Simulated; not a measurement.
**One input, then a changed one: InP (wurtzite type)**

First run: DFT, PBE, norm-conserving pseudopotentials, the program's default files, scalar-relativistic.

Command: `dft run input.yaml --threads 1 --pin off --max-ram 3072MiB --backend cpu --events-out ev --progress --plain --runs-dir out` It took 17 s on 1 thread of Intel(R) Xeon(R) Platinum 8488C (Sapphire Rapids) (shared host), peak memory 0.49 GiB.

```yaml
crystal:
  lattice:
    - [4.1189321297, 0.0, 0.0]
    - [-2.0594660648, 3.5670998607, 0.0]
    - [0.0, 0.0, 6.7692455067]
  atoms:
    - { symbol: In, position: [0.3333333333, 0.6666666667, 0.000904766] }
    - { symbol: In, position: [0.6666666667, 0.3333333333, 0.500904766] }
    - { symbol: P, position: [0.3333333333, 0.6666666667, 0.375095234] }
    - { symbol: P, position: [0.6666666667, 0.3333333333, 0.875095234] }
kpoints:
  mp_grid: { grid: [9, 9, 5] }
scf:
  occupations: { method: fermi_dirac, width: 0.08 }
hamiltonian:
  xc: pbe
  pseudopotentials: { kind: nc }
output:
  forces: true
  stress: true
  eigenvalues: true
```

The cell comes from a relaxation on PAW files under the same functional, begun from a prototype that needn't be the stable phase.

This run: volume at 0.94 of the series' base cell.

It converges in 8 SCF iterations at a pressure of 4.30 GPa, cutoff 952 eV.

The input is then changed:

```diff
 kpoints:
-  mp_grid: { grid: [9, 9, 5] }
+  mp_grid: { grid: [14, 14, 8] }
 scf:
```

Problem. Predict the outcome of the changed run.

Solution. It converges in 8 SCF iterations at a pressure of 4.31 GPa, cutoff 952 eV, free energy -0.3 meV/atom against the first run's.
